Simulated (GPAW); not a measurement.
The system is CrN.

```xyz
2
Lattice="2.6065 0.0000 0.0000 0.0000 2.6065 0.0000 0.0000 0.0000 2.6065" Properties=species:S:1:pos:R:3 pbc="T T T"
Cr    0.0000    0.0000    0.0000
N     1.3032    1.3032    1.3032
```

The cell comes from a database or a generator and needn't be the stable form of this composition.

Base run:

```yaml
Program: GPAW 26.7.0
Functional: PBE
Potentials_or_basis: GPAW PAW data sets (gpaw-data 1.2.1)
Cutoff: 600 eV
Basis: pw
k_mesh: 7 × 7 × 7
Occupations: gaussian, width 0.05 eV
Spin: collinear spin, ferromagnetic start
Starting_moments: "[3.0, 0.0] μB"
Hubbard_terms: Cr d U = 2 eV
```

Its results: band gap on the k mesh none (metal or under the smearing width); pressure 9.4 GPa; net moment 3.00 μB per cell; site moments Cr +3.24; N -0.23 μB.

**Question.** The run is repeated on the same cell with these changes: hubbard terms from Cr d U = 2 eV to Cr d U = 9 eV. What comes out?

**Answer.** Band gap on the k mesh none (metal or under the smearing width); pressure 31.8 GPa; net moment 3.18 μB per cell; site moments Cr +3.85; N -0.42 μB.

Caveats: the cutoff is short for stress and forces, so pressures can be off by a GPa or more; a cell with one magnetic atom can't hold antiferromagnetic order, which such compounds often take; the pressure on the cell as given is tens of GPa (some runs).

Of two timed runs behind this (inputs of 2 atoms), the shorter needed 24 s of wall time and the longer 30 s, on one thread of Intel Xeon at 2.5 GHz (Skylake/Cascade Lake). The hosts were shared, so the times are rough.
